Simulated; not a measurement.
# Ti started in the widest void in rutile TiO2, 73 atoms, charge +4

All numbers come from an electronic-structure code (PAW, plane waves, no spin–orbit coupling) at the single k point (¼, ¼, ¼) without its symmetry partners. The atoms were relaxed with PBEsol in a fixed cell; other functionals are single points on those atoms unless said otherwise. The valence top and gap of the host come from its small cell on a dense mesh, with the band extrema sought between the mesh points, lined up by the mean potential, PBEsol gap 1.87 eV, HSE06 gap 3.40 eV. The charge correction uses an assumed dielectric constant of 100.

Relaxed structure:

```
Ti O
1.0
     9.18283    0.00000    0.00000
     0.00000    9.18283    0.00000
     0.00000    0.00000    8.81661
Ti O
25 48
Direct
  0.99046 0.99936 0.00788
  0.01650 0.99280 0.33311
  0.99216 0.99626 0.66126
  0.98005 0.49947 0.00611
  0.00709 0.49406 0.33527
  0.97322 0.50108 0.66170
  0.51304 0.99762 0.00746
  0.48716 0.00435 0.33294
  0.51094 0.00009 0.66098
  0.52307 0.49744 0.00655
  0.49642 0.50267 0.33612
  0.53049 0.49559 0.66233
  0.25432 0.26174 0.16257
  0.24498 0.25226 0.49583
  0.24389 0.20383 0.83503
  0.24970 0.73494 0.16294
  0.25832 0.74476 0.49605
  0.25904 0.79248 0.83556
  0.75213 0.24532 0.17328
  0.75389 0.24004 0.49555
  0.75385 0.24122 0.83553
  0.75117 0.75207 0.17297
  0.74966 0.75632 0.49508
  0.74949 0.75547 0.83541
  0.25172 0.49810 0.81681
  0.15506 0.14498 0.01110
  0.15705 0.15195 0.33364
  0.15377 0.14504 0.65922
  0.17005 0.63733 0.98433
  0.15919 0.64456 0.33481
  0.16802 0.63648 0.68292
  0.65763 0.14621 0.00018
  0.65444 0.14827 0.33441
  0.65706 0.14663 0.66896
  0.66122 0.64709 0.00347
  0.65531 0.65110 0.33428
  0.66370 0.64648 0.66587
  0.33311 0.35999 0.98440
  0.34405 0.35239 0.33487
  0.33534 0.35978 0.68274
  0.34869 0.85162 0.01102
  0.34631 0.84488 0.33387
  0.34909 0.85191 0.65954
  0.84182 0.35008 0.00358
  0.84807 0.34567 0.33444
  0.83943 0.35058 0.66600
  0.84591 0.85050 0.00022
  0.84870 0.84875 0.33428
  0.84623 0.85021 0.66912
  0.09587 0.40067 0.16497
  0.09359 0.40051 0.50583
  0.08317 0.38833 0.83536
  0.09623 0.89345 0.16526
  0.09675 0.89312 0.50357
  0.09955 0.90731 0.83475
  0.59551 0.39460 0.17053
  0.59681 0.39449 0.49649
  0.59827 0.39508 0.83582
  0.59716 0.90069 0.17144
  0.59720 0.90071 0.49864
  0.59578 0.89542 0.83427
  0.40729 0.10378 0.16507
  0.40625 0.10325 0.50345
  0.40401 0.08984 0.83489
  0.40739 0.59597 0.16496
  0.40967 0.59634 0.50571
  0.42016 0.60813 0.83512
  0.90602 0.09616 0.17142
  0.90634 0.09615 0.49864
  0.90764 0.10146 0.83442
  0.90790 0.60209 0.17061
  0.90634 0.60238 0.49656
  0.90500 0.60162 0.83564
```

Chemical potentials μ are those of reference phases of the elements at zero temperature by the same functional (the usual solids, diamond for C, grey Sn, and the molecules H2, N2, O2, F2, Cl2, Br2 and S8).

| functional | E(defect) − E(host) − Σ nμ + q·E_VBM (eV) | monopole (eV) | alignment (eV) | formation energy at E_F = VBM (eV) | moment (μB) | wall time, shared host |
| --- | --- | --- | --- | --- | --- | --- |
| PBEsol | -11.19 | 0.36 | 1.39 | -9.44 | 0 (no spin) | 12 s on NVIDIA GB200 (relaxation) |

Task: Estimate the formation energy and moment that HSE06 gives on these atoms.

Result: -13.43 eV at E_F = VBM (-15.27 eV before the monopole term 0.36 eV and the alignment 1.48 eV), moment 0 (no spin).

HSE06 one-electron levels near the gap (the ten most localised at most), from the host's valence top, not corrected for the charge's images:

```csv
level (eV),spin,filling,atoms sharing it,element of the atom with most weight
-0.27,both,2.00,42.2,spread
3.51,both,0.00,24.6,spread
3.64,both,0.00,29.1,spread
```

All elements are taken at their own reference at once; growth conditions shift these energies, within the limits that competing phases set.

The runs had no spin; a d shell or close levels can favour a state with a moment.

One k point and a cell of this size can leave errors of several tenths of an eV in such numbers.
